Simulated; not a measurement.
# CsH: a single-point run

Wanted: a converged single-point run for CsH, and a check of what comes out. The structure is shown as the input types it. The cell is built on a prototype (CsCl type) and needn't be the phase found in nature.

Method: density functional or hybrid calculation with the settings of its input, plane waves (as first typed).

3 further runs of the same task are left out: 1 for a known fault of the program, 2 that didn't finish.

## 1. Starting point

The structure is cubic, space group Pm-3m (No. 221). Conventional cell: a = 3.813 Å, b = 3.813 Å, c = 3.813 Å, α = 90.00°, β = 90.00°, γ = 90.00°. Around Cs (site symmetry m-3m) lie 8 H at 3.30 Å. H (site symmetry m-3m) is surrounded by 8 Cs at 3.30 Å.

As a file:

```xyz
2
Lattice="3.8131 0.0000 0.0000 0.0000 3.8131 0.0000 0.0000 0.0000 3.8131" Properties=species:S:1:pos:R:3 pbc="T T T"
Cs    0.0000    0.0000    0.0000
H     1.9065    1.9065    1.9065
```

## 2. The run

The input, input.yaml:

```yaml
crystal:
  lattice:
    - [3.8130897866, 0.0, 0.0]
    - [0.0, 3.8130897866, 0.0]
    - [0.0, 0.0, 3.8130897866]
  atoms:
    - { symbol: Cs, position: [0.0, 0.0, 0.0] }
    - { symbol: H, position: [0.5, 0.5, 0.5] }
kpoints:
  mp_grid: { grid: [2, 4, 6] }
hamiltonian:
  xc: pbe
scf:
  occupations: { method: fixed }
  n_extra_bands: 4
output:
  forces: true
  stress: true
  eigenvalues: true
```

Started as:

```console
dft run input.yaml --threads 4 --pin off --max-ram 3686MiB --backend cpu --events-out ev --progress --plain --runs-dir out
```

Q: Will this input give a usable result? If not, why, and what should change?

This run ends as converged, with warnings (symmetry narrowed by mesh). Its log warns: «crystal.symmetry: narrowed to the stabiliser of the k-point mesh — unitary ops 48 → 8; excluded 40 operations that carry a point of the 2×4×6 mesh (shift [0, 0 ...»

In the input, kpoints.mp_grid.grid is [2, 4, 6]. Unequal divisions along equivalent axes break the crystal's symmetry in the sampling.

Run again and compare: set kpoints.mp_grid.grid to [4, 4, 4].

Cost: of two timed runs behind this (inputs of 2 atoms), the shorter took 0.34 s of wall time and the longer 0.45 s, on 4 threads (processor not recorded). Of these: PBE single point, 0.34 s. The program was a development build.
